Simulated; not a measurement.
The calculation used an electronic-structure code, DFT PBE, scalar-relativistic, plane waves, PAW. All cells share a 420 eV cutoff and Γ-centred k meshes spaced at most about 0.3 Å⁻¹ (about 0.25 or finer for metals, 2π included). No spin polarisation.

These are static total energies at zero pressure.

Two forms of V2SiS3 were relaxed alike.

A.

```
CELL_PARAMETERS angstrom
4.65329 0.00000 0.00000
0.00000 4.65329 0.00000
0.00000 0.00000 8.93324
ATOMIC_POSITIONS crystal
V 0.50000 0.50000 0.89091
V 0.00000 0.00000 0.89091
V 0.00000 0.00000 0.10909
V 0.50000 0.50000 0.10909
Si 0.50000 0.00000 0.45776
Si 0.00000 0.50000 0.54224
S 0.50000 0.50000 0.50000
S 0.00000 0.00000 0.50000
S 0.50000 0.00000 0.19450
S 0.00000 0.50000 0.19592
S 0.50000 0.00000 0.80408
S 0.00000 0.50000 0.80550
```

B.

```
CELL_PARAMETERS angstrom
3.31798 0.00000 0.00000
0.00000 3.31798 0.00000
0.00000 0.00000 8.56474
ATOMIC_POSITIONS crystal
V 0.00000 0.00000 0.88623
V 0.00000 0.00000 0.11377
Si 0.50000 0.50000 0.50000
S 0.00000 0.00000 0.50000
S 0.50000 0.50000 0.20042
S 0.50000 0.50000 0.79958
```

Question: Which is lower in energy, and by how much?

Answer: They are level within the accuracy (3 meV/atom apart, with A the lower in these runs). A has space group P4/nmm (No. 129), 16.1 Å³/atom and no gap on its mesh; B has space group P4/mmm (No. 123), 15.7 Å³/atom and no gap. Counting S atoms around Si and V (those within 1.25 times the shortest such distance or 1.15 times the sum of covalent radii; a plus sign parts nearer from farther groups), A has V 4, Si 5 and B has V 4, Si 4+2. Origin: A, invented, then shaken at random and relaxed again; B, invented.

For metals, differences of a few meV/atom aren't resolved. No Hubbard U is applied to the 3d shell of V. Cells relaxed within their symmetry can be saddle points.
